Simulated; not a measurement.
# Rb$_{2}$TiCl$_{6}$: reading a single point

```
CELL_PARAMETERS angstrom
0.00000 5.11890 5.11890
5.11890 0.00000 5.11890
5.11890 5.11890 0.00000
ATOMIC_POSITIONS crystal
Ti 0.00000 0.00000 0.00000
Rb 0.25000 0.25000 0.25000
Rb 0.75000 0.75000 0.75000
Cl 0.77000 0.23000 0.23000
Cl 0.23000 0.77000 0.23000
Cl 0.23000 0.77000 0.77000
Cl 0.77000 0.23000 0.77000
Cl 0.23000 0.23000 0.77000
Cl 0.77000 0.77000 0.23000
```

Single point with r2SCAN, no spin polarisation. Cutoff 500 eV, PAW datasets, 5×5×5 Γ-centred k mesh, fermi-dirac filling (width 0.1 eV).

Q: What does the stress say?

A: The pressure is -0.7 GPa (compression positive), so with the atoms held at these fractions the cell would first shrink.

Q: Describe some of the short contacts.

A: Ti–Cl at 2.35 Å: least valence density 0.50 e/Å³ and ELF 0.25 there. Rb–Cl at 3.63 Å: least valence density 0.04 e/Å³ and ELF 0.02 there, so no covalent bond. These are pseudo-fields; inside the PAW spheres they differ from the all-electron ones.

Q: What is the character of the valence top and the conduction bottom?

A: Within 0.7 eV of the edges, the states project mainly on Cl p (99 %) below the gap and on Ti d (82 %) and Cl p (16 %) above it.

Q: Give the Bader charges.

A: Bader charges in e: Rb +0.90, Ti +2.12, Cl -0.65. In the mean Ti gives up most and Cl takes most.

Q: Is there a gap, and of what kind?

A: The gap is 2.50 eV, indirect (the least direct gap found is 2.52 eV).

Origin: a known structure type with other elements, at an estimated volume, so it need not be a known compound.

Time and hardware: the run behind this (9 atoms in its input) took 72 s of wall time on one thread (processor not recorded). The program was a development build.
